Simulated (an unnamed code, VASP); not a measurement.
## One calculation of Si3Mo, two programs

```
CELL_PARAMETERS angstrom
0.00000 3.48663 3.48663
3.48663 0.00000 3.48663
3.48663 3.48663 0.00000
ATOMIC_POSITIONS crystal
Si 0.25000 0.25000 0.25000
Si 0.50000 0.50000 0.50000
Si 0.75000 0.75000 0.75000
Mo 0.00000 0.00000 0.00000
```

Change from the starting cell: species swapped into the Li3Mg type (Fm-3m, No. 225).

Alike in both runs: task relaxation of cell and atoms; functional PBE; k mesh 4 × 4 × 4; occupations gaussian, width 0.1 eV; no spin polarisation.

|  | VASP | unnamed code |
| --- | --- | --- |
| version | VASP 6.6.1 | unnamed code |
| potentials or method | VASP PAW PBE potentials, release 64 (Si, Mo_sv) | scalar-relativistic, plane waves, PAW |
| plane-wave cutoff (eV) | 600 | 420 |
| valence electrons in the cell | 26 | 26 |

```tsv
	VASP	unnamed code	unnamed code less VASP
gap on the k mesh at the Fermi level, each at its own relaxed structure (eV)	none	none	-
relaxed volume (Å³/atom)	14.43	14.36	-0.063
relaxed cell length with the largest relative difference (Å)	4.337	4.331	-0.0063
energy change over the relaxation (meV/atom)	-678	-680	-1.9
```

A gap of «none» marks a metal or a gap that the smearing closes.

Caveats: the k mesh is coarse (spacing up to 0.39 Å⁻¹), so the values aren't converged; the volume moved by over 15 % (VASP).

Cost of the runs:

- unnamed code: 7.6 s of wall time on 1 thread of an Intel Xeon at 2.7 GHz, started by `dft run input.yaml --threads 1 --pin off --max-ram 2560MiB --backend cpu --events-out ev --progress --plain --runs-dir out`.

Each time is that of a single run on a shared host, so it is rough. The unnamed code's time covers its whole relaxation, of 7 steps. The unnamed code was a development build.
